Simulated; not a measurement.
**Single point on Bi**

This is Bi placed on the sites of the bcc lattice (two-atom cell) (one element), then sheared and rattled, expanded.

Full-potential LAPW; functional PBE; scalar-relativistic, point nucleus. Brillouin zone: 2×2×2 (shift 0.5, 0.5, 0.5 mesh steps), Fermi–Dirac smearing of 0.15 eV; a denser mesh would shift the values. In metals such a mesh can move stress, forces and moments by their own size. No spin polarisation. Labels count atoms in the order given.

```
CELL_PARAMETERS angstrom
4.11150 0.07011 0.04560
0.07011 4.17849 0.02171
0.04560 0.02171 4.18551
ATOMIC_POSITIONS crystal
Bi 0.18276 0.71313 0.56206
Bi 0.73621 0.23744 0.10915
```

Q: What forces and pressure does this calculation give?

A: 
```
atom  Fx (eV/Å)  Fy (eV/Å)  Fz (eV/Å)
 Bi1      0.001     -0.049     -0.045
 Bi2     -0.001      0.049      0.045
```

Stress xx yy zz yz xz xy in GPa, positive in compression: -4.69 -6.97 -6.78 0.33 0.65 0.66.

The all-electron free energy E − TS (its zero hangs on the relativistic scheme and nucleus) is -1171764.837 eV, the pressure is -6.15 GPa and the largest force is 0.066 eV/Å.

The same functional by all-electron full-potential LAPW, scalar-relativistic valence, Dirac core shells, point nucleus gives -6.12 GPa and force components within 0.001 eV/Å of those above. Absolute energies of the two aren't comparable.
